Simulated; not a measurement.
# MnPd: the cost of one run

Computed with an electronic-structure code (DFT PBE, scalar-relativistic, plane waves, PAW, unless a step's input says otherwise).

1 further run of the same task is left out (it didn't finish).

## (1) Starting point

The structure is tetragonal, space group P4/mmm (No. 123). Conventional cell: a = 3.001 Å, b = 3.001 Å, c = 3.343 Å, α = 90.00°, β = 90.00°, γ = 90.00°. Around Mn (site symmetry 4/mmm) lie 8 Pd at 2.70 Å and 4 Mn at 3.00 Å. Pd (site symmetry 4/mmm) has 8 Mn at 2.70 Å and 4 Pd at 3.00 Å as nearest neighbours.

Coordinates:

```cif
data_structure
_symmetry_space_group_name_H-M 'P4/mmm'
_symmetry_Int_Tables_number 123
_cell_length_a 3.0011
_cell_length_b 3.0011
_cell_length_c 3.3435
_cell_angle_alpha 90.000
_cell_angle_beta 90.000
_cell_angle_gamma 90.000
_cell_volume 30.11
loop_
_atom_site_label
_atom_site_type_symbol
_atom_site_symmetry_multiplicity
_atom_site_Wyckoff_symbol
_atom_site_fract_x
_atom_site_fract_y
_atom_site_fract_z
_atom_site_occupancy
Mn1 Mn 1 a 0.00000 0.00000 0.00000 1
Pd1 Pd 1 d 0.50000 0.50000 0.50000 1
```

This is candidate A: structure listed in a database for this formula (P4/mmm, No. 123).

(A quick probe on a coarse mesh, which set the mesh and smearing, is not shown.)

## (3) The relaxation (candidate A)

Input file input.yaml:

```yaml
crystal:
  lattice:
    - [3.0010722093, 0.0, 0.0]
    - [0.0, 3.0010722093, 0.0]
    - [0.0, 0.0, 3.34347711]
  atoms:
    - { symbol: Mn, position: [0.0, 0.0, 0.0], spin: 4.36 }
    - { symbol: Pd, position: [0.5, 0.5, 0.5], spin: 0.42 }
basis:
  ecutwfc: 420
kpoints:
  mp_grid: { grid: [18, 18, 16] }
hamiltonian:
  xc: pbe
scf:
  occupations: { method: gaussian, width: 0.1 }
output:
  forces: true
  stress: true
  eigenvalues: true
  populations: true
  write_density: true
  write_potential: true
  elf: true
  volumetric_format: npy
magnetization:
  spin_polarized: true
relax:
  adjacent_minimum: "off"
  f_tol: 0.01
  max_steps: 80
  cell: { stress_tol: 0.05 }
```

The run is started by

```
$ dft run input.yaml --threads 1 --pin off --max-ram 2560MiB --backend cpu --events-out ev --progress --plain --runs-dir out
```

Q: Estimate wall time and peak memory on 1 thread of AMD EPYC 9B45 (Zen 5), shared host.

About 99 s, with a peak of 0.85 GiB.
